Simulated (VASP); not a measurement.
# Si3C (an interface model) (l.n4r) in VASP: single point with LDA

Aim: the single point of Si3C (an interface model) (l.n4r) with LDA.

All numbers are computed with VASP 6.6.1; they aren't measurements. Logs are shortened: lines on timing, memory, paths and dates and some standing lists are left out, and cuts for length are marked.

### 1 The structure

The cell holds a interface, 32 atoms: a = 3.440 Å, b = 4.865 Å, c = 28.807 Å, α = 90.00°, β = 90.00°, γ = 90.00°.

### 2 Single point, LDA

INCAR reads:

```
PREC = Accurate
ENCUT = 520
EDIFF = 1E-7
ISMEAR = 0
SIGMA = 0.05
LREAL = Auto
LASPH = True
NELM = 100
ALGO = Fast
ISIF = 2
LWAVE = False
LCHARG = False
NBANDS = 86
```

KPOINTS reads:

```
Automatic mesh
0
Gamma
  8 6 1
```

POSCAR reads:

```
Si3C
1.0
    3.4403964115      0.0000000000      0.0000000000
    0.0000000000      4.8654552651      0.0000000000
    0.0000000000      0.0000000000     28.8065755724
Si C
24 8
Direct
    0.0000000000      0.0459315563     -0.0013316536
    0.5000000000      0.5482595080      0.0786421383
    0.0000000000      0.2453398960      0.0733011443
    0.5000000000      0.7412460854      0.0057395414
    0.0000000000      0.0511239693      0.1478134286
    0.5000000000      0.5495827308      0.2243774759
    0.0000000000      0.2456717503      0.2219516018
    0.5000000000      0.7496090519      0.1512734797
    0.0000000000      0.0497443831      0.2956676835
    0.5000000000      0.5508646093      0.3721800536
    0.0000000000      0.2492788700      0.3687969195
    0.5000000000      0.7458519517      0.2980658743
    0.0000000000      0.0478575028      0.4414226874
    0.5000000000      0.5459900849      0.5213747334
    0.0000000000      0.2412941913      0.5142880953
    0.5000000000      0.7449120683      0.4467121210
    0.0000000000     -0.0382426622      0.5796048689
    0.5000000000      0.4750750213      0.6289136416
    0.0000000000     -0.0203275767      0.6816089418
    0.5000000000      0.4803246206      0.7337608226
    0.0000000000     -0.0197008501      0.7862577000
    0.5000000000      0.4795682239      0.8384099249
    0.0000000000     -0.0250537360      0.8911173797
    0.5000000000      0.4615840595      0.9404275975
    0.0000000000      0.2312328207      0.6291731396
    0.5000000000      0.7390544296      0.5790035241
    0.0000000000      0.2289337655      0.7338880941
    0.5000000000      0.7280899850      0.6812198662
    0.0000000000      0.2279742743      0.8388039202
    0.5000000000      0.7288951746      0.7861320445
    0.0000000000      0.2389272039      0.9410298651
    0.5000000000      0.7311070369      0.8908589585
```

Potentials or basis: VASP PAW LDA potentials, release 64 (Si, C).

Run with:

```sh
> cat potpaw_LDA.64/Si/POTCAR potpaw_LDA.64/C/POTCAR > POTCAR
> mpirun -np 1 vasp_std > vasp.out
```

OUTCAR:

```text
PREC = Accurate
   ENCUT = 520
   EDIFF = 1E-7
   ISMEAR = 0
   LREAL = Auto
   LASPH = True
   NELM = 100
   ISIF = 2

 ion  position               nearest neighbor table
   1  0.000  0.046  0.999-  31 1.91   4 2.28   4 2.28   3 2.36  23 3.12  24 3.14  24 3.14
   2  0.500  0.548  0.079-   3 2.27   3 2.27   4 2.30   8 2.31
   3  0.000  0.245  0.073-   2 2.27   2 2.27   5 2.35   1 2.36
   4  0.500  0.741  0.006-   1 2.28   1 2.28   2 2.30  24 2.32
   5  0.000  0.051  0.148-   8 2.26   8 2.26   7 2.34   3 2.35
   6  0.500  0.550  0.224-   7 2.27   7 2.27   8 2.32  12 2.33
   7  0.000  0.246  0.222-   6 2.27   6 2.27   9 2.33   5 2.34
   8  0.500  0.750  0.151-   5 2.26   5 2.26   2 2.31   6 2.32
   9  0.000  0.050  0.296-  12 2.27  12 2.27  11 2.32   7 2.33
  10  0.500  0.551  0.372-  11 2.26  11 2.26  12 2.34  16 2.35
  11  0.000  0.249  0.369-  10 2.26  10 2.26  13 2.31   9 2.32
  12  0.500  0.746  0.298-   9 2.27   9 2.27   6 2.33  10 2.34
  13  0.000  0.048  0.441-  16 2.27  16 2.27  15 2.30  11 2.31
  14  0.500  0.546  0.521-  26 1.91  15 2.28  15 2.28  16 2.36  18 3.12  17 3.14  17 3.14
  15  0.000  0.241  0.514-  14 2.28  14 2.28  13 2.30  17 2.32
  16  0.500  0.745  0.447-  13 2.27  13 2.27  10 2.35  14 2.36
  17  0.000  0.962  0.580-  25 1.94  26 2.03  26 2.03  15 2.32  19 2.94  14 3.14  14 3.14
  18  0.500  0.475  0.629-  26 1.93  28 1.95  25 2.09  25 2.09  20 3.02  14 3.12
  19  0.000  0.980  0.682-  27 1.93  25 1.94  28 2.11  28 2.11  17 2.94  21 3.01
  20  0.500  0.480  0.734-  30 1.93  28 1.93  27 2.11  27 2.11  22 3.01  18 3.02
  21  0.000  0.980  0.786-  27 1.93  29 1.93  30 2.11  30 2.11  19 3.01  23 3.02
  22  0.500  0.480  0.838-  30 1.93  32 1.94  29 2.11  29 2.11  24 2.94  20 3.01
  23  0.000  0.975  0.891-  31 1.93  29 1.95  32 2.09  32 2.09  21 3.02   1 3.12
  24  0.500  0.462  0.940-  32 1.94  31 2.03  31 2.03   4 2.32  22 2.94   1 3.14   1 3.14
  25  0.000  0.231  0.629-  17 1.94  19 1.94  18 2.09  18 2.09
  26  0.500  0.739  0.579-  14 1.91  18 1.93  17 2.03  17 2.03
  27  0.000  0.229  0.734-  19 1.93  21 1.93  20 2.11  20 2.11
  28  0.500  0.728  0.681-  20 1.93  18 1.95  19 2.11  19 2.11
  29  0.000  0.228  0.839-  21 1.93  23 1.95  22 2.11  22 2.11
  30  0.500  0.729  0.786-  20 1.93  22 1.93  21 2.11  21 2.11
  31  0.000  0.239  0.941-   1 1.91  23 1.93  24 2.03  24 2.03
  32  0.500  0.731  0.891-  24 1.94  22 1.94  23 2.09  23 2.09

  LATTYP: Found a simple orthorhombic cell.
 ALAT       =     3.4403964115
 B/A-ratio  =     1.4142135624
 C/A-ratio  =     8.3730396521

  Lattice vectors:

 A1 = (   3.4403964115,   0.0000000000,   0.0000000000)
 A2 = (   0.0000000000,   4.8654552651,   0.0000000000)
 A3 = (   0.0000000000,   0.0000000000,  28.8065755724)

Analysis of symmetry for initial positions (statically):
=====================================================================
 Subroutine PRICEL returns:
 Original cell was already a primitive cell.

 Routine SETGRP: Setting up the symmetry group for a
 simple orthorhombic supercell.

 Subroutine GETGRP returns: Found  2 space group operations
 (whereof  2 operations were pure point group operations)
 out of a pool of  8 trial point group operations.

The static configuration has the point symmetry C_1h.

Analysis of symmetry for dynamics (positions and initial velocities):
=====================================================================
 Subroutine PRICEL returns:
 Original cell was already a primitive cell.

 Routine SETGRP: Setting up the symmetry group for a
 simple orthorhombic supercell.

 Subroutine GETGRP returns: Found  2 space group operations
 (whereof  2 operations were pure point group operations)
 out of a pool of  8 trial point group operations.

The dynamic configuration has the point symmetry C_1h.

 Subroutine INISYM returns: Found  2 space group operations
 (whereof  2 operations are pure point group operations),
 and found     1 'primitive' translations

----------------------------------------------------------------------------------------

                                     Primitive cell

  volume of cell :     482.1960

  direct lattice vectors                    reciprocal lattice vectors
     3.440396412  0.000000000  0.000000000     0.290664179  0.000000000  0.000000000
     0.000000000  4.865455265  0.000000000     0.000000000  0.205530612  0.000000000
     0.000000000  0.000000000 28.806575572     0.000000000  0.000000000  0.034714296

  length of vectors
     3.440396412  4.865455265 28.806575572     0.290664179  0.205530612  0.034714296
[... 76 lines left out ...]
 generate k-points for:    8    6    1

 Generating k-lattice:

  Cartesian coordinates                     Fractional coordinates (reciprocal lattice)
     0.036333022  0.000000000  0.000000000     0.125000000  0.000000000  0.000000000
     0.000000000  0.034255102  0.000000000     0.000000000  0.166666667  0.000000000
     0.000000000  0.000000000  0.034714296     0.000000000  0.000000000  1.000000000

  Length of vectors
     0.036333022  0.034255102  0.034714296

  Shift w.r.t. Gamma in fractional coordinates (k-lattice)
     0.000000000  0.000000000  0.000000000

 Subroutine IBZKPT returns following result:
 ===========================================

 Found     20 irreducible k-points:

 Following reciprocal coordinates:
            Coordinates               Weight
  0.000000  0.000000  0.000000      1.000000
  0.125000  0.000000  0.000000      2.000000
  0.250000  0.000000  0.000000      2.000000
  0.375000  0.000000  0.000000      2.000000
  0.500000  0.000000  0.000000      1.000000
  0.000000  0.166667  0.000000      2.000000
[... 12 lines left out ...]
  0.375000  0.500000  0.000000      2.000000
  0.500000  0.500000  0.000000      1.000000
   k-points           NKPTS =     20   k-points in BZ     NKDIM =     20   number of bands    NBANDS=     86
   number of dos      NEDOS =    301   number of ions     NIONS =     32
   total plane-waves  NPLWV = 217728
   dimension x,y,z NGX =    28 NGY =   36 NGZ =  216
   dimension x,y,z NGXF=    56 NGYF=   72 NGZF=  432
   ions per type =              24   8
   NGX,Y,Z   is equivalent  to a cutoff of  13.53, 12.30, 12.47 a.u.
   NGXF,Y,Z  is equivalent  to a cutoff of  27.06, 24.60, 24.93 a.u.
 SYSTEM =  unknown system
   PREC   = accura    normal or accurate (medium, high low for compatibility)
   ISTART =      0    job   : 0-new  1-cont  2-samecut
   ICHARG =      2    charge: 1-file 2-atom 10-const
   ISPIN  =      1    spin polarized calculation?
   LNONCOLLINEAR =      F non collinear calculations
   LSORBIT =      F    spin-orbit coupling
   LASPH  =      T    aspherical Exc in radial PAW
   ENCUT  =  520.0 eV  38.22 Ry    6.18 a.u.   6.40  9.05 53.56*2*pi/ulx,y,z
   NELM   =    100;   NELMIN=  2; NELMDL= -5     # of ELM steps
   EDIFF  = 0.1E-06   stopping-criterion for ELM
   LREAL  =      T    real-space projection
   EDIFFG = 0.1E-05   stopping-criterion for IOM
   NSW    =      0    number of steps for IOM
   IBRION =     -1    ionic relax: 0-MD 1-quasi-New 2-CG
   NFREE  =      0    steps in history (QN), initial steepest desc. (CG)
   ISIF   =      2    stress and relaxation
   ISYM   =      2    0-nonsym 1-usesym 2-fastsym
   POTIM  = 0.5000    time-step for ionic-motion
   TEBEG  =    0.0;   TEEND  =   0.0 temperature during run
   PSTRESS=    0.0 pullay stress
   NELECT =     128.0000    total number of electrons
   NUPDOWN=      -1.0000    fix difference up-down
   EMIN   =  10.00;   EMAX   =-10.00  energy-range for DOS
   EFERMI =   0.00;   METHOD = LEGACY
   ISMEAR =     0;   SIGMA  =   0.05  broadening in eV -4-tet -1-fermi 0-gaus
   EFERMI_NEDOS =   21; number of points for ismear=-14 and -15
   IALGO  =     68    algorithm
   IMIX   =      4    mixing-type and parameters
     AMIX     =   0.40;   BMIX     =  1.00
     AMIX_MAG =   1.60;   BMIX_MAG =  1.00
  volume/ion in A,a.u.               =      15.07       101.69
  Fermi-wavevector in a.u.,A,eV,Ry     =   1.052132  1.988241 15.061405  1.106982
  Thomas-Fermi vector in A             =   2.187203
   LORBIT       =      0    0 simple, 1 ext, 2 COOP (PROOUT), +10 PAW based schemes
   GGA     = CA    functional components
   LHFCALC =     F    Hartree Fock is set to
   AEXX    =    0.0000 exact exchange contribution
   IVDW    =     0    specifies the selected vdW correction
   LEPSILON=     F    determine dielectric tensor
   LRPA    =     F    only Hartree local field effects (RPA)
 non-spin polarized calculation
 RMM-DIIS sequential band-by-band and
 Gauss-broadening in eV      SIGMA  =   0.05
  energy-cutoff  :      520.00
  volume of cell :      482.20
 maximum number of plane-waves:     13094
 NGX is ok and might be reduce to    28
   NGX = 13   NGY = 19   NGZ =107

 number of electron     127.9999994 magnetization

 Free energy of the ion-electron system (eV)
  ---------------------------------------------------
  ext. energy  EPLUGINS =         0.00000000
  ---------------------------------------------------
  free energy    TOTEN  =      -218.45998307 eV

  energy without entropy =     -218.45737636  energy(sigma->0) =     -218.45867971

 E-fermi :   7.2645     XC(G=0): -10.4143

 val. band max:        7.2458724881   @ k =   0.0000   0.1667   0.0000
 cond. band min:       7.2670671991   @ k =   0.0000   0.0000   0.0000
 fundamental gap:      0.0211947111
 Fermi energy:         7.2645304913

 k-point     1 :       0.0000    0.0000    0.0000
  band No.  band energies     occupation
      1      -7.9949      2.00000
      2      -7.6501      2.00000
      3      -6.9966      2.00000
      4      -6.1425      2.00000
      5      -5.3963      2.00000
      6      -5.1289      2.00000
[... 1569 lines left out ...]
     75      10.1152      0.00000
     76      10.1154      0.00000
 [bands above 76 left out]

------------------------ aborting loop because EDIFF is reached ----------------------------------------

  FORCE on cell =-STRESS in cart. coord.  units (eV):
  Direction    XX          YY          ZZ          XY          YZ          ZX
  --------------------------------------------------------------------------------------
  -------------------------------------------------------------------------------------
  Total      -29.3615135    -30.9899734     -5.9915149      0.0000000     -0.0045264      0.0000000
  in kB      -97.5585680   -102.9694001    -19.9078163      0.0000000     -0.0150399      0.0000000
  external PRESSURE =     -73.4785948 kB  Pullay stress =       0.0000000 kB

 VOLUME and BASIS-vectors are now :
 -----------------------------------------------------------------------------
  energy-cutoff  :      520.00
  volume of cell :      482.20
      direct lattice vectors                 reciprocal lattice vectors
     3.440396412  0.000000000  0.000000000     0.290664179  0.000000000  0.000000000
     0.000000000  4.865455265  0.000000000     0.000000000  0.205530612  0.000000000
     0.000000000  0.000000000 28.806575572     0.000000000  0.000000000  0.034714296

 POSITION                                       TOTAL-FORCE (eV/Angst)
 -----------------------------------------------------------------------------------
      0.00000      0.22348     28.76822         0.000000     -0.009190      0.014424
      1.72020      2.66753      2.26541         0.000000      0.002924     -0.008077
      0.00000      1.19369      2.11155         0.000000      0.004872     -0.005174
      1.72020      3.60650      0.16534         0.000000     -0.008604      0.013939
      0.00000      0.24874      4.25800         0.000000     -0.002215     -0.002383
      1.72020      2.67397      6.46355         0.000000      0.010558      0.001726
[... 24 lines left out ...]
      0.00000      1.16249     27.10785         0.000000      0.019550      0.001285
      1.72020      3.55717     25.66260         0.000000      0.008045      0.007946
 -----------------------------------------------------------------------------------
    total drift:                               -0.000000     -0.000837     -0.013351

  FREE ENERGIE OF THE ION-ELECTRON SYSTEM (eV)
  ---------------------------------------------------
  free  energy   TOTEN  =      -218.4599830680 eV

  energy  without entropy=     -218.4573763557  energy(sigma->0) =     -218.45867971
```

It took 18 min on 1 thread of Intel Xeon Platinum 8488C (Sapphire Rapids), shared host; peak memory 0.68 GiB.

Results:

```yaml
Free_energy: -218.4600 eV
Pressure: -7.3 GPa
Largest_force: 0.034 eV/Å
Band_gap_on_the_k_mesh: none (metal or under the smearing width)
```

Forces in eV/Å, atoms in the order of the input:
```
Si   0.000 -0.009  0.014
Si   0.000  0.003 -0.008
Si   0.000  0.005 -0.005
Si   0.000 -0.009  0.014
Si   0.000 -0.002 -0.002
Si   0.000  0.011  0.002
Si   0.000  0.013 -0.007
Si   0.000 -0.012  0.004
Si   0.000  0.009 -0.003
Si   0.000 -0.003  0.005
Si   0.000 -0.007 -0.002
Si   0.000  0.006  0.009
Si   0.000  0.007  0.005
Si   0.000 -0.014 -0.018
Si   0.000 -0.008 -0.010
Si   0.000  0.005  0.005
Si   0.000 -0.011  0.000
Si   0.000 -0.017 -0.001
Si   0.000 -0.019 -0.001
Si   0.000 -0.023 -0.003
Si   0.000 -0.025  0.004
Si   0.000 -0.019  0.006
Si   0.000 -0.014 -0.001
Si   0.000 -0.008  0.002
C    0.000  0.029 -0.018
C    0.000  0.008 -0.007
C    0.000  0.013 -0.006
C    0.000  0.020  0.007
C    0.000  0.024  0.008
C    0.000  0.021  0.000
C    0.000  0.020  0.001
C    0.000  0.008  0.008
```

Levels at points of the mesh, in eV from the Fermi level:
| k point | band 60 | band 61 | band 62 | band 63 | band 64 | band 65 | band 66 | band 67 | band 68 | band 69 |
| --- | --- | --- | --- | --- | --- | --- | --- | --- | --- | --- |
| (0.00, 0.00, 0.00) | -0.55 | -0.28 | -0.04 | 0.00 | 0.03 | 0.50 | 0.55 | 0.92 | 0.99 | 1.33 |
| (0.50, 0.00, 0.00) | -2.65 | -2.59 | -2.59 | -1.98 | -1.98 | 0.08 | 0.08 | 0.67 | 0.67 | 0.96 |
| (0.00, 0.50, 0.00) | -0.50 | -0.32 | -0.32 | -0.17 | -0.17 | 0.81 | 0.81 | 1.32 | 1.32 | 1.69 |
| (0.50, 0.50, 0.00) | -2.04 | -1.86 | -1.86 | -1.35 | -1.35 | 0.74 | 0.74 | 2.01 | 2.01 | 2.22 |
